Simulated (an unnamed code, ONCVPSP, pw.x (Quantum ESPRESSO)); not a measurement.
Equation-of-state test of one ONCV potential (phosphorus (P))

```
Element                 : phosphorus
Generator               : ONCVPSP 4.0.1.1 (patched build)
Type                    : optimised norm-conserving Vanderbilt (ONCV)
Functional              : PBE
Relativity              : scalar-relativistic
Frozen core             : [Ne]
Valence charge          : 5
Reference configuration : 3s2 3p3
Partial waves           : 3s: rc 1.65 bohr, ncon 3, nbas 6, qcut 3.9 1/bohr, 2 projectors, debl 0.8 Ha; 3p: rc 1.95 bohr, ncon 5, nbas 9, qcut 4 1/bohr, 2 projectors, debl 0.4 Ha; d scattering state at 0.47 Ha: rc 1.65 bohr, ncon 5, nbas 8, qcut 5.2 1/bohr, 2 projectors, debl 0.4 Ha
Local potential         : polynomial inside 1.35 bohr (lpopt 5, dvloc0 2 Ha)
Core correction         : Teter function fitted to the true core (icmod 2), fcfact 0.4
```

Crystal test: sc P in pw.x 7.5, no spin, 13³ k-points, Fermi–Dirac smearing 0.01 Ry, cutoffs 80/320 Ry. The reference is all-electron LAPW (unnamed code) with the same functional, mesh and smearing; V0 and B0 come from Birch–Murnaghan fits to the pressures at five volumes. Errors are pseudo minus all-electron; Δ is the rms difference of the E(V) curves that follow from these fits, minima aligned, over ±6 % about the mean V0. Mesh and smearing are coarse, so the numbers serve the comparison and aren't converged zero-temperature values; the lattice is a test structure that the element need not adopt.

```json
{"V (Å³/atom)": "13.890", "P all-electron (GPa)": "7.01", "P pseudo (GPa)": "7.33"}
{"V (Å³/atom)": "14.255", "P all-electron (GPa)": "3.42", "P pseudo (GPa)": "3.71"}
{"V (Å³/atom)": "14.621", "P all-electron (GPa)": "0.27", "P pseudo (GPa)": "0.55"}
{"V (Å³/atom)": "14.987", "P all-electron (GPa)": "-2.41", "P pseudo (GPa)": "-2.13"}
{"V (Å³/atom)": "15.352", "P all-electron (GPa)": "-4.62", "P pseudo (GPa)": "-4.35"}
```

All-electron: a0 = 2.447 Å (V0 = 14.66 Å³/atom), B0 = 113.3 GPa.

Pseudopotential: mean pressure error (GPa): +0.29; a0 (Å): 2.449; a0 error (%): +0.08; B0 error (%): -1.0; Δ (meV/atom): 0.9.

Task: At the middle volume, how do free energy and pressure move when the wave cutoff is lowered (ecutrho kept at four times it)?

Result:

```tsv
cutoff (Ry)	shift of F (meV/atom)	shift of P (GPa)
36	+32.4	-0.26
48	+26.0	-0.15
64	+6.4	-0.36
```

The run at the middle volume (84 k-points, 6 iterations) took about 16 s on one core of a shared host (Neoverse-N1, 64 threads, 124 GiB, load 55).
